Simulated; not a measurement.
Computed with an electronic-structure code (plane waves, PAW, 420 eV cutoff): PBEsol, scalar-relativistic, no spin polarisation, Γ-centred 8×8×8 mesh, 0.05 eV Gaussian smearing; PAW files: the program's generated set soft_2.

A compound LaX has these computed properties.

```
Space group                                           : Cmcm (No. 63)
Conventional cell                                     : a = 3.813 Å, b = 12.262 Å, c = 4.906 Å, α = 90.00°, β = 90.00°, γ = 90.00°
Volume                                                : 28.68 Å³/atom
Band gap                                              : zero (metallic)
Density of states at the Fermi level                  : 1.0 states/(eV·atom)
f electrons (orthogonalised atomic orbitals)          : La 0.18
Formation energy from the elements (0 K, uncorrected) : -0.51 eV/atom
```

Sites: La on 4c, X on 4c.

**Question.** Which element is X?
A. Au
B. Pt
C. Pb
D. Hg

**Answer.** D. X is Hg, so the compound is LaHg.

This is a trial structure; measured cells of the compound in the Crystallography Open Database are in space group Pm-3m.

Scalar-relativistic only: spin–orbit splittings of the heavy atoms' levels are missing.

The PBEsol single point behind this (4 atoms in its input) took 56 s on 4 threads (processor not recorded). The program was a development build.
